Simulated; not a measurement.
Structure relaxation of TeMo₃

Method: DFT PBE, scalar-relativistic, plane waves, PAW. Cutoff 420 eV, Γ-centred k mesh, Gaussian smearing, no spin polarisation in the final step.

The start puts TeMo₃ on the A15 structure type (Pm-3n, No. 223), with Te in place of Si, Mo in place of Cr, at a guessed volume.

```
Te Mo
1.0
     5.42609    0.00000    0.00000
     0.00000    5.42609    0.00000
     0.00000    0.00000    5.42609
Te Mo
2 6
Cartesian
  0.0000 0.0000 0.0000
  2.7130 2.7130 2.7130
  0.0000 2.7130 1.3565
  0.0000 2.7130 4.0696
  1.3565 0.0000 2.7130
  4.0696 0.0000 2.7130
  2.7130 4.0696 0.0000
  2.7130 1.3565 0.0000
```

Steps on the 4×4×4 mesh (8 atoms). 5 of 5 steps are shown, and the free energy counts from the last. Trial steps that were taken back and renewals of the plane-wave basis can be among the rows.

```csv
step,ΔF (meV/atom),V (Å³/atom),P (GPa)
1,269.8,19.97,-23.15
2,4.1,17.19,-4.18
3,0.1,16.68,1.92
4,-0.8,16.83,0.01
5,0.0,16.83,0.02
```

A final relaxation ran on a 8×8×8 mesh. The relaxed crystal, Pm-3n (No. 223):

Space group Pm-3n (No. 223). a = 5.126 Å, b = 5.126 Å, c = 5.126 Å, α = 90.00°, β = 90.00°, γ = 90.00°
```
atom site symmetry x y z
  Te    2a m-3.  0.0000  0.0000  0.0000
  Mo    6c     -4m.2  0.0000  0.5000  0.2500
```

* Volume per atom: 16.84 Å³
* Density: 10.24 g/cm³
* Energy over the elements: 0.37 eV/atom
* Gap on the 8×8×8 mesh: 0 eV (a metal)

The zero of energy is the elements' standard structures at the same level; no fitted shifts are applied.

The final run used a 8×8×8 mesh on its 8-atom cell and 0.10 eV smearing. For metals, differences of a few meV/atom aren't resolved. Spin–orbit coupling is left out.

Symmetry constrained the relaxation, so the result can be a saddle point.

Cost: 3 runs of about 2 core-minutes in all, on Arm Neoverse V1 (shared hosts).